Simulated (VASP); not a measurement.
Input of a VASP 6.6.1 run:

run.py

```python
from ase.calculators.vasp import Vasp
from ase.io import read
from ase.optimize import BFGS

atoms = read('POSCAR')
calc = Vasp(
    directory='calc',
    xc='r2scan',
    pp='PBE',
    setups='recommended',
    prec='Accurate',
    encut=520,
    ediff=1e-06,
    ismear=0,
    sigma=0.05,
    lreal=False,
    lasph=True,
    nelm=80,
    algo='Normal',
    isif=2,
    lwave=True,
    lcharg=False,
    lmixtau=True,
    kpts=[7, 7, 4],
    gamma=True,
)
atoms.calc = calc
opt = BFGS(atoms, trajectory='relax.traj')
converged = opt.run(fmax=0.005, steps=40)
print('converged:', converged)

print('energy (eV):', atoms.get_potential_energy())
print('free energy (eV):', atoms.get_potential_energy(force_consistent=True))
print('forces (eV/A):')
print(atoms.get_forces())
print('stress (eV/A^3, Voigt):', atoms.get_stress())
print('Fermi level (eV):', calc.get_fermi_level())
print('cell (A, degrees):', atoms.cell.cellpar())
print('volume (A^3):', atoms.get_volume())
print('scaled positions:')
print(atoms.get_scaled_positions())
```

File POSCAR:

```
CuO
1.0
    3.2880244300      0.0000000000      0.0000000000
   -1.6440122100      2.8475126800      0.0000000000
    0.0000000000      0.0000000000      5.3850248600
Cu O
2 2
Direct
    0.6654130000      0.3309160000      0.0029370000
    0.3362390000      0.6650820000      0.4991800000
    0.6617940000      0.3340410000      0.6264940000
    0.3301030000      0.6684550000      0.1284680000
```

Potentials or basis: VASP PAW PBE potentials, release 64 (Cu, O).

The run is started by

```sh
$ python run.py
```

**Question.** Estimate the energy gained by relaxing.

**Answer.** 1.0 meV/atom.

**Question.** Predict the band gap on the k mesh.

**Answer.** None (metal or under the smearing width).

The path:
```tsv
step	energy change (eV)	largest force (eV/Å)	pressure (GPa)
1	0.0000	0.1415	-14.07
2	-0.0005	0.1357	-14.04
3	-0.0024	0.1121	-14.10
4	-0.0032	0.0635	-14.19
5	-0.0032	0.0584	-14.19
6	-0.0038	0.0066	-14.18
7	-0.0038	0.0062	-14.18
8	0.0091	0.2681	-13.76
9	-0.0038	0.0049	-14.19
```

Caveat: the PAW data sets were made with another functional, which shifts forces and pressure a little; the run has no spin polarisation; semilocal functionals often make such compounds metallic where correlation or magnetic order opens a gap, which also shifts bond lengths.

Timing: the r2SCAN relaxation behind this (4 atoms in its input) took 13 min of wall time on one MPI rank of Intel Xeon 6975P-C (Granite Rapids). The host was shared with other jobs, which can slow a run.
